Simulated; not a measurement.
## zincblende-structured TaP

Level of theory: DFT, PBEsol, scalar-relativistic, no spin polarisation; plane waves to 420 eV with PAW datasets, Γ-centred 10×10×10 mesh, 0.05 eV Gaussian smearing. The datasets are the program's generated set soft_2.

```cif
data_structure
_symmetry_space_group_name_H-M 'P 1'
_symmetry_Int_Tables_number 1
_cell_length_a 3.9015
_cell_length_b 3.9015
_cell_length_c 3.9015
_cell_angle_alpha 60.000
_cell_angle_beta 60.000
_cell_angle_gamma 60.000
_cell_volume 41.99
loop_
_atom_site_label
_atom_site_type_symbol
_atom_site_fract_x
_atom_site_fract_y
_atom_site_fract_z
_atom_site_occupancy
Ta1 Ta 0.00000 0.00000 0.00000 1
P1 P 0.25000 0.25000 0.25000 1
```

This is a trial structure; measured cells of the compound in the Crystallography Open Database are in space group I41/amd.

The cell is relaxed to zero pressure at this level.

Path: Γ–X–U | K–Γ–L–W–X, with Γ = (0.000, 0.000, 0.000), X = (-0.500, -0.500, 0.000), U = (-0.375, -0.375, 0.250), K = (-0.375, 0.000, 0.375), L = (0.000, 0.000, 0.500), W = (-0.500, -0.250, 0.250) in reciprocal vectors of the calculation's cell.

Task: Is it a metal or an insulator, and if it has a gap, where are the band edges on this path?

Result: A metal: bands cross the Fermi level.

Bands as a text map, energy in eV from the Fermi level (dashes), each leg drawn with the same width:
```
  2.86 |             ***         * *                    
  2.57 | *   *      *         *              *      *   
  2.29 |*         **           **             *****  *  
  2.00 |      *  *         *        *              **   
  1.71 |     * **                                    ***
  1.43 |      ***                                     **
  1.14 |     *   **      **          *       *********  
  0.86 |    *      **   *                ****           
  0.57 |   *  *      ***              *****             
  0.29 |  *    ******   * ***        *   * **        ***
  0.00 |**-------------------********--------********---
 -0.29 |                 ** **            *             
 -0.57 |  *              * *               *            
 -0.86 |   *                                            
 -1.14 |                                    *           
 -1.43 |    *  **     ***                    *        **
 -1.71 |     **  *****                        ********  
 -2.00 |                                                
 -2.29 |                                                
 -2.57 |      ******                         ***********
 -2.86 |     *    *******                   *       *   
 -3.14 |            *    *                 *       *    
 -3.43 |    *        *    *              **             
 -3.71 |   *          **   **      *******        *     
 -4.00 |***             * *********       *      *      
 -4.29 | *               *   *   *         **   *       
 -4.57 |  *              *  *     *          ***        
 -4.86 |   *            * **       *       **   *       
        Γ      X      UK       Γ       L       W       X
```

Spin–orbit coupling, which matters for such heavy elements, is left out.

The PBEsol single point behind this (2 atoms in its input) took 6.1 s (wall time) on 4 threads (processor not recorded). The program was a development build.
